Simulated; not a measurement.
**Two states of MnV2O5**

```xyz
8
Lattice="-0.0659 3.6218 0.0255 4.6147 -1.8975 -0.0069 2.5604 -0.0935 -6.2181" Properties=species:S:1:pos:R:3 pbc="T T T"
Mn    7.1619   -1.9666   -6.2201
V     4.4418    1.7249   -3.9438
V     2.6155   -0.0693   -2.2083
O     3.6543    1.6394   -5.4317
O     3.4101   -0.1126   -0.6686
O     6.0706    1.6235   -4.3008
O     2.9445    1.7208   -2.8258
O     4.2303   -0.0847   -3.5600
```

Single point with PBE, with U_eff = 5.18 eV on Mn d, U_eff = 2.94 eV on V d (atomic projectors). Cutoff 420 eV, PAW datasets, 6×4×3 (shifted by 0.5, 0, 0 steps) k mesh, fermi-dirac filling (width 0.1 eV).

State A: Mn1 down, V3 up (collinear spin). State B: Mn1 up, V3 up (collinear spin).

Task: Compare the two self-consistent states.

Result: State B is lower by 1.2 meV an atom at zero smearing.

```tsv
state	free energy (meV/atom)	largest moment in a small sphere (μB)	net moment (μB/cell)	gap on mesh (eV)	pressure (GPa)	largest force (eV/Å)
A	1.4	4.23	3.00	1.01	4.5	3.10
B	0.0	4.25	7.00	0.73	4.9	3.13
```

Origin: a cell with a point defect, so it need not be a known compound. Caveats: an odd or shifted mesh can miss the band edges, so this level's true gap may be smaller; atoms or cell far from equilibrium.

Time and hardware: of two timed runs behind this (inputs of 8 atoms), the shorter took 80 s of wall time and the longer 85 s, on one thread (processor not recorded). The program was a development build.
